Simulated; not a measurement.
A generator proposed this cell of Be2S.

```
CELL_PARAMETERS angstrom
3.34442 0.00000 0.00000
0.00000 3.34442 0.00000
0.00000 0.00000 5.90596
ATOMIC_POSITIONS crystal
Be 0.00000 0.00000 0.00000
Be 0.50000 0.50000 0.00000
Be 0.50000 0.00000 0.67500
Be 0.00000 0.50000 0.32500
S 0.50000 0.00000 0.27500
S 0.00000 0.50000 0.72500
```

Level of theory: DFT PBE, scalar-relativistic, plane waves, PAW. Plane waves to 420 eV, a k mesh through Γ of 6×6×4 on the computed 6-atom cell and Gaussian smearing (0.10 eV); no spin polarisation.

Formation energies are uncorrected and refer to the elements' standard structures at the same level.

Task: How far from equilibrium is it?

Result: The pressure is 0.3 GPa (the mean over three directions, positive in compression), the largest force is 2.29 eV/Å, and the energy is +0.40 eV/atom against the elements. The shortest distance is 2.33 Å.

Task: How much does it gain on relaxing, and where does it end?

Result: Relaxing gains about 0.33 eV/atom (the start's value is from the coarse mesh, so the gain is rough) in 23 ionic steps and ends at +0.07 eV/atom on the finer mesh. The symmetry stays P4/nmm (No. 129). The volume per atom grows by 15.6 %, from 11.0 to 12.7 Å³. The shortest distance goes from 2.33 Å (Be–S) to 2.18 Å (Be–Be). The ratio c/a of the conventional cell changes by a factor of 1.47. Conventional cell: a = 3.084 Å, c = 8.030 Å. Around Be on a site of symmetry -4m2 lie 4 Be at 2.18 Å and 4 Be at 2.38 Å; Be on a site of symmetry 4mm has 4 S at 2.24 Å and 4 Be at 2.38 Å; around S lie 4 Be at 2.24 Å.

The last run used a 12×12×6 mesh (in the run's order of axes) for its 6-atom cell and Gaussian smearing of 0.10 eV. Weakly bound directions are ill-defined at this level, which has no dispersion term. The reference form of S is held partly by dispersion forces, which this level lacks. The relaxation can't lower the symmetry of the start. A structure relaxed within its symmetry needn't be a true minimum. Another cell of Be2S relaxed alike, in P-4m2, lies 105 meV/atom lower, so this cell isn't the stable form at this level.

Wall time of the runs, where recorded: PBE single point (6 atoms), 2.3 s; PBE cell relaxation (3 runs, 3 to 6 atoms), 34 to 45 s each. They ran on one thread of Arm Neoverse V1. Launch command: `dft run input.yaml --threads 1 --pin off --max-ram 2048MiB --backend cpu --events-out ev --progress --plain --runs-dir out`. The times give a sense of scale, and aren't a controlled comparison. The hosts were shared with other jobs. The program was a development build.
